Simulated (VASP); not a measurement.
Runs of VASP 6.6.1 on Os. Symmetry: Fm-3m, No. 225, cubic system. Conventional cell: a = 3.770 Å, b = 3.770 Å, c = 3.770 Å, α = 90.00°, β = 90.00°, γ = 90.00°. Around Os (site symmetry m-3m) lie 12 Os at 2.67 Å. This isn't the form of Os at room conditions, which is hcp.

| cell | k mesh | gap on the mesh (eV) | pressure (GPa) |
| --- | --- | --- | --- |
| Fm-3m, 13.4 Å³/atom | 16 × 16 × 16 | none | 19.9 |
| Fm-3m, 12.84 Å³/atom | 16 × 16 × 16 | none | 44.7 |
| Fm-3m, 14.51 Å³/atom | 16 × 16 × 16 | none | (a) |
| Fm-3m, 13.96 Å³/atom | 23 × 23 × 23 | none | 0.3 |

Alike in all rows: task single point; level PBEsol; potentials or basis VASP PAW PBE potentials, release 64 (Os); no spin polarisation; cutoff (eV) 520; smearing fermi-dirac 0.1 eV.

Task: Fill in the values left out.

Result: (a) -15.2.

Caveats: so large a pressure means that the cell lies far from this level's equilibrium, or that cutoff or potentials fall short (some runs); the potentials were made for another functional, which shifts forces and pressure (some runs); the PAW data sets were made with another functional, which shifts forces and pressure a little (some runs); the pressure on the cell as given is tens of GPa (some runs).

A k mesh can miss the band edges, and the runs leave out spin-orbit coupling on Os.

A gap of «none» marks a metal or a gap under the smearing width.

Run times: 4 timed runs behind this (PBEsol single point) took 13 to 42 s of wall time each, on one MPI rank of Intel Xeon Platinum 8488C (Sapphire Rapids). Launch command: `mpirun -np 1 vasp_std > vasp.out`. The hosts were shared with other jobs.
